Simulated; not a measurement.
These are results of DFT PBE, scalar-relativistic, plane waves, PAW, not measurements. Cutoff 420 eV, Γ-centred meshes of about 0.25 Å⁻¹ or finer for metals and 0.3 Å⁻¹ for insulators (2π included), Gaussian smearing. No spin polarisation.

Temperature and zero-point effects are left out.

Two forms of TePt2 were relaxed alike.

A.

Space group Pnma (No. 62). a = 5.478 Å, b = 4.871 Å, c = 8.437 Å, α = 90.00°, β = 90.00°, γ = 90.00°
```tsv
atom	site	symmetry	x	y	z
Te	4c	.m.	0.3459	0.7500	0.3746
Pt	4c	.m.	0.3600	0.7500	0.0459
Pt	4c	.m.	0.1743	0.7500	0.7293
```

B.

Space group I4/mcm (No. 140). a = 5.441 Å, b = 5.441 Å, c = 8.049 Å, α = 90.00°, β = 90.00°, γ = 90.00°
```
atom  site  symmetry       x       y       z
  Te    4a       422  0.0000  0.0000  0.2500
  Pt    8h      m.2m  0.1779  0.6779  0.0000
```

**Question.** Which form is favoured at zero pressure, and by what margin per atom?

**Answer.** A is lower, by 62 meV/atom. A has space group Pnma (No. 62), 18.8 Å³/atom and no gap on its mesh; B has space group I4/mcm (No. 140), 19.9 Å³/atom and no gap. Counting Te atoms around Pt (those within 1.25 times the shortest such distance or 1.15 times the sum of covalent radii; a plus sign parts nearer from farther groups; a slash parts the counts of unlike sites), A has Pt 2+1/5 and B has Pt 4. The denser one is the lower, and pressure would at first widen the difference. Both come from trial cells of a structure search, whose lowest cell (Pmma, 24.7 Å³/atom) lies 69 meV/atom below the lower of the two.

These runs have no spin–orbit coupling, which can matter for Pt and Te. Cells relaxed within their symmetry can be saddle points. Some types were kept out of the candidates beforehand, so the set may lack a known form.

The preference for the Pnma form doesn't come from a larger number of Pt–Te contacts. Averaged over its two Pt sites, Pt has as many Te neighbours as in the I4/mcm form. What differs is their distribution: the lower symmetry allows two unlike Pt sites and a spread of contact lengths, the shortest of them shorter than the equal contacts of I4/mcm. Stronger Pt d–Te p overlap in these bonds, together with closer metallic packing, probably accounts for the 62 meV/atom.

Density alone is no guide to stability here, since the much more open Pmma cell lies lower still. The Pnma form is therefore only the better of two metastable candidates at zero pressure, although its smaller volume means that compression would initially narrow its gap to Pmma. Energies at one fixed composition also leave open whether any of these cells would survive decomposition into elemental Pt and a Te-richer telluride.

Run times: 3 of the runs behind this (PBE cell relaxation; inputs of 6 to 12 atoms) needed 2.2 to 10 min of wall time each, on one thread of Intel Xeon at 2.7 GHz. Launch command: `dft run input.yaml --threads 1 --pin off --max-ram 2560MiB --backend cpu --events-out ev --progress --plain --runs-dir out`. The hosts were shared, and the program was a development build.
